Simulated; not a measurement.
A free-standing honeycomb monolayer of RbBr, relaxed with r2SCAN. The sheet's in-plane cell has a = 5.692 Å, b = 5.692 Å (γ = 120.0°), and its outermost atoms lie 0.01 Å apart along the normal. Around Rb lie 3 Br at 3.29 Å; around Br lie 3 Rb at 3.29 Å.

```yaml
crystal:
  lattice:
    - [5.69162, 0.00000, 0.00000]
    - [-2.84581, 4.92909, 0.00000]
    - [0.00000, 0.00000, 24.60000]
  atoms:
    - { symbol: Rb, position: [0.33333, 0.66667, 0.33350] }
    - { symbol: Br, position: [0.66667, 0.33333, 0.33317] }
```
The sheet repeats along a and b alone.

The questions ask for values computed with an electronic-structure code on this geometry. No magnetic order. The prototype was imposed, so other structures may be more stable.

Given (6×6×1 mesh): With PBE the gap is 4.21 eV and direct, at Γ.

Problem. What does PBE+SOC give for the gap (6×6×1 mesh)?

Solution. PBE+SOC gives an indirect gap of 4.10 eV, from K to Γ; the least direct gap is 4.13 eV at Γ. The gap differs by -0.11 eV from PBE's.

Problem. How does the gap change from PBE to r2SCAN (6×6×1)?

Solution. With r2SCAN the gap is 5.02 eV and direct, at Γ. The gap differs by +0.81 eV from PBE's.

Problem. How does the gap change from PBE to HSE06 (6×6×1)?

Solution. The HSE06 gap is direct at Γ: 5.26 eV. The gap differs by +1.05 eV from PBE's.

Problem. What does HSE06+SOC give for the gap (6×6×1 mesh)?

Solution. With HSE06+SOC the valence top lies at K and the conduction bottom at Γ, 5.14 eV higher; the smallest vertical gap, at Γ, is 5.17 eV. Spin-orbit coupling itself accounts for -0.12 eV. The gap differs by +0.93 eV from PBE's.

Only the levels marked +SOC include spin-orbit coupling.

Set aside, since their points miss a band edge that the other levels read or their mesh is too coarse: LC-ωPBE, Hartree-Fock.

Time and hardware: 7 timed runs behind this (inputs of 2 atoms) took 3.7 to 36 s of wall time each (median 7.7 s), on 2 threads of AMD EPYC 7R13 (Zen 3), plus one NVIDIA H100 GPU for 5 of the runs. Among them: r2SCAN relaxation, 3.7 s on one NVIDIA H100 GPU, with 2 threads; PBE band structure, 6.6 s on 2 threads; r2SCAN single point, 11 s on 2 threads; HSE06 single point, 28 s on one NVIDIA H100 GPU, with 2 threads. The times give a sense of scale, and aren't a controlled comparison. The hosts were shared, so the times are rough. The program was a development build.
